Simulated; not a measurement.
Method: DFT PBE, scalar-relativistic, plane waves, PAW. All cells share a 420 eV cutoff and Γ-centred k meshes spaced about 0.3 Å⁻¹ or finer (0.25 for metals, 2π included). No spin polarisation.

A search over trial structures of YbCu₂Te₄ gave this relaxed cell.

```cif
data_structure
_symmetry_space_group_name_H-M 'P 1'
_symmetry_Int_Tables_number 1
_cell_length_a 5.7445
_cell_length_b 5.7445
_cell_length_c 6.5915
_cell_angle_alpha 90.000
_cell_angle_beta 90.000
_cell_angle_gamma 95.693
_cell_volume 216.44
loop_
_atom_site_label
_atom_site_type_symbol
_atom_site_fract_x
_atom_site_fract_y
_atom_site_fract_z
_atom_site_occupancy
Yb1 Yb 0.50000 0.50000 0.00000 1
Cu1 Cu 0.19375 0.80625 0.50000 1
Cu2 Cu 0.80625 0.19375 0.50000 1
Te1 Te 0.00000 0.50000 0.75239 1
Te2 Te 0.50000 0.00000 0.24761 1
Te3 Te 0.50000 0.00000 0.75239 1
Te4 Te 0.00000 0.50000 0.24761 1
```

Q: Is this structure dynamically stable?

A: As far as tested, yes. The phonons at Γ show no imaginary mode. (Phonon run: 6×6×6 k mesh, Gaussian smearing of 0.10 eV.) After random moves of the atoms it relaxes back. Other q points weren't tested. The optical modes at Γ run from 36 to 205 cm⁻¹. Around Yb lie 8 Te at 3.30 Å; around Cu lie 4 Te at 2.59 Å; Te is surrounded by 2 Cu at 2.59 Å, 2 Te at 3.26–3.33 Å and 2 Yb at 3.30 Å.

Spin–orbit coupling, which can matter for Te, is left out. In such compounds of Cu and Yb a zero gap at this level may well be an artefact, since no Hubbard U is applied. Phonons of metals hang on the k mesh and the smearing.

Wall times, where recorded: PBE cell relaxation (7 atoms), 1.7 min on one thread; PBE phonon run, 4.9 min on 3 threads. They ran on AMD EPYC 9R45 (Zen 5). Launch command of the longer: `dft run input.yaml --threads 3 --pin off --max-ram 7680MiB --backend cpu --events-out ev --progress --plain --runs-dir out`. Each time covers all that its run computed. The hosts were shared, and the program was a development build.
